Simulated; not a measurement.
An input:

```yaml
crystal:
  lattice:
    - [3.3280716152, 0.0, 0.0]
    - [-1.6640358076, 2.8821945644, 0.0]
    - [0.0, 0.0, 5.2121495536]
  atoms:
    - { symbol: Sc, position: [0.3333333333, 0.6666666667, 0.25] }
    - { symbol: Sc, position: [0.6666666667, 0.3333333333, 0.75] }
hamiltonian:
  xc: r2scan
  pseudopotentials:
    kind: paw
    paw:
      Sc: "pseudopotentials/Sc.paw"
basis:
  ecutwfc: 600
  fft_grid_basis: typed
kpoints:
  mp_grid: { grid: [11, 11, 6], shift: [0, 0, 0] }
magnetization:
  spin_polarized: false
scf:
  occupations: { method: fermi_dirac, width: 0.1 }
  lower_state_search: "off"
output:
  stress: true
```

and its output:

```
Engine: dft, aarch64-unknown-linux-gnu
Pseudopotentials: kind: paw
Pseudopotential: Sc, paw, valence charge 11, recommended cutoff 500 eV (meta_gga) 
Functional definition: r2SCAN
  parameter k0 = 0.174
  parameter k1 = 0.065
  parameter a1 = 4.9479
  exchange = r2scan_x(k0 = k0, k1 = k1, a1 = a1)
  correlation = r2scan_c
Crystal: 2 atoms, lattice volume = 49.996 Å³
Basis set: ecut = 600 eV, 1701 PW (Γ), exchange–correlation on 108×108×180 points (64 copies of the dense FFT grid, shifted against one another)
Bands: 15, of which v1, the nominal top of the filled ones, is band 11 counted from 1 (10 counted from 0)
Symmetry: 24 space group operations
Space group: P63/mmc (ITA 194), of the structure as read, at distance tolerance 3.7e-5 Å
k-points: 64 of 726
Non-local potential: Sc, projectors of the file, l = 0: 3, l = 1: 2, l = 2: 3, l = 3: 1
PAW form: soft (Blöchl's): semilocal exchange-correlation on the pseudo side does not see the compensation charge
PAW frozen core: Sc, regenerated for the run's functional (the file was generated under x = pbe(κ = 0.804, μ = 0.2195149727645171), c = pbe(β = 0.06672455060314922))
PAW one-centre angular grid: Sc, 590 points (default); XC on 160 Gauss nodes
Initial density: superposition of atomic densities (neutral atoms: chi_scale 0, normalization atom), corrected by the library's trained network
Initial wavefunctions: pseudopotential atomic-orbital guess
Functional: x = r2scan, c = r2scan; τ floored in thin density (d = 2e-4 eV/Å³)
SCF iter   1: F=-4281.181421 eV  HF=-4281.184822 eV  |F-HF|=3.40e-3  |Δ(HF+E_count)|=         —  Δρ=1.11e-2  dr2=6.07e-2  dr2_τ=4.75e-3  ethr=1.77e-3  ⟨swp⟩=3.1  Hψ=4362  notcnv=0
SCF iter   2: F=-4281.205128 eV  HF=-4281.212258 eV  |F-HF|=7.13e-3  |Δ(HF+E_count)|=   2.74e-2  Δρ=4.94e-3  dr2=1.38e-2  dr2_τ=4.54e-4  ethr=2.76e-4  ⟨swp⟩=2.9  Hψ=2557  notcnv=0
SCF iter   3: F=-4281.209742 eV  HF=-4281.209593 eV  |F-HF|=1.49e-4  |Δ(HF+E_count)|=   2.67e-3  Δρ=7.47e-4  dr2=1.47e-4  dr2_τ=5.20e-5  ethr=6.28e-5  ⟨swp⟩=2.7  Hψ=2073  notcnv=0
SCF iter   4: F=-4281.209773 eV  HF=-4281.209763 eV  |F-HF|=1.04e-5  |Δ(HF+E_count)|=   1.70e-4  Δρ=1.82e-4  dr2=8.85e-6  dr2_τ=9.76e-7  ethr=6.70e-7  ⟨swp⟩=2.3  Hψ=1895  notcnv=0
SCF iter   5: F=-4281.209773 eV  HF=-4281.209773 eV  |F-HF|=2.09e-7  |Δ(HF+E_count)|=   1.03e-5  Δρ=2.47e-5  dr2=1.29e-7  dr2_τ=2.11e-8  ethr=4.02e-8  ⟨swp⟩=3.0  Hψ=1602  notcnv=0
SCF iter   6: F=-4281.209773 eV  HF=-4281.209773 eV  |F-HF|=3.19e-9  |Δ(HF+E_count)|=   2.29e-7  Δρ=3.18e-6  dr2=4.51e-9  dr2_τ=4.10e-10  ethr=4.55e-10  ⟨swp⟩=4.0  Hψ=2856  notcnv=0
SCF 1 converged in 6 iterations: F = -4281.209773 eV  dr2 = 4.51e-9
SCF converged after 6 iterations
Free energy (F): -4281.209773 eV
Harris-Foulkes:  -4281.209773 eV  (|F-HF|=3.19e-9)
Internal energy: -4281.089269 eV  (E = F + TS)
E sigma→0 (E₀):  -4281.149521 eV
Entropy (-TS):   -0.120505 eV (-60.252 meV/atom)
Fermi energy:    9.122070 eV
--- Per-component energies (eV) ---
  E_band       = -363.803624
  E_kinetic    = 519.767246
  E_local      = -1690.802640  (includes V_loc(G=0)·N_el)
  E_nonlocal   = 163.553368
  E_hartree    = 574.863522
  E_xc         = -199.598852
  E_vxc        = -282.108488  (∫ρ·V_xc dr)
  E_paw        = -1927.785074  (= ΣΔE_a)
  E_vpaw       = -242.562526  (= ΣTr[D̂ρ^β])
  E_aug_tail   = 0.000002  (compensation charges beyond the density's cutoff)
  E_vtau       = 18.619181  (kinetic-family band-sum trace: ∫τ·v_τ [+ j·A + Jᵃ·Aᵃ] dr)
  E_ewald      = -1720.609856
  E_core_change = -0.476984  (= ΣΔE_core)
  E_smearing   = -0.120505  (= −TS)
  E_closure    = -0.000000  (closes the sum)
  Σ components = -4281.209773   (vs F -4281.209773, Δ=0.00e0)
--- Stress (GPa, compression-positive) ---
       -0.019563      -0.000000       0.000000
       -0.000000      -0.019563      -0.000000
        0.000000      -0.000000      -0.019710
  P = ⅓ Tr σ = -0.0196 GPa (-0.196 kbar)
```

Launched by

```sh
dft run input.yaml --threads 2 --pin off --max-ram 5120MiB --backend cpu --events-out ev --progress --plain --runs-dir out
```

On 2 threads of Arm Neoverse V2 (shared host) this took about 3.6 s of wall time and 7 s of CPU time, with 0.5 GiB at the peak.
